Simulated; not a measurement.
**Hf2TaN4 polymorphs, one row open**

All numbers below come from DFT PBE, scalar-relativistic, plane waves, PAW. Settings: cutoff 420 eV, Γ-centred meshes spaced at most about 0.3 Å⁻¹, and about 0.25 Å⁻¹ or finer for metals (2π included), Gaussian smearing. No spin polarisation.

All energies are static (0 K, no zero-point motion). Rows are sorted by volume; energies count from the lowest form computed. Coordination counts N atoms around Hf and Ta (those within 1.25 times the shortest such distance or 1.15 times the sum of covalent radii; a plus sign parts nearer from farther groups). The table shows 5 of 6 forms computed.

```
row                form    source  atoms  coordination  V (Å³/atom)  gap on mesh (eV)  ΔE (meV/atom)
  1                Pbam  invented     14  Hf 6+1, Ta 6         11.6                 0              ?
  2                P2/m  invented      7    Hf 6, Ta 6         12.5                 0            148
  3                C2/m  invented      7    Hf 6, Ta 6         12.6                 0              0
  4                Cmmm  invented      7    Hf 6, Ta 6         12.8                 0             59
  5  spinel type, Fd-3m  invented     14    Hf 6, Ta 4         12.9                 0             92
```

The cell of row 1:

```
CELL_PARAMETERS angstrom
5.54645 0.00000 0.00000
0.00000 9.28860 0.00000
0.00000 0.00000 3.15483
ATOMIC_POSITIONS crystal
Hf 0.08101 0.32487 0.50000
Hf 0.91899 0.67513 0.50000
Hf 0.58101 0.17513 0.50000
Hf 0.41899 0.82487 0.50000
Ta 0.50000 0.50000 0.00000
Ta 0.00000 0.00000 0.00000
N 0.63426 0.70989 0.00000
N 0.36574 0.29011 0.00000
N 0.25386 0.54290 0.50000
N 0.74614 0.45710 0.50000
N 0.13426 0.79011 0.00000
N 0.86574 0.20989 0.00000
N 0.75386 0.95710 0.50000
N 0.24614 0.04290 0.50000
```

Q: Estimate the missing energy, and say where the row ranks.

A: 86 meV/atom, which puts it above row 4 and below row 5. Counting N atoms around Hf and Ta, row 1 has Hf 6+1, Ta 6 and the lowest form (row 3) has Hf 6, Ta 6.

An observed structure of this formula, if there is one, may be missing.

For metals, differences of a few meV/atom aren't resolved. These runs have no spin–orbit coupling, which can matter for Hf and Ta. A magnetic state wasn't ruled out in cells without spin, among them C2/m, Cmmm, P2/m. Cells relaxed within their symmetry can be saddle points. Some candidate types were left out of the draw beforehand, so a known form may be missing.
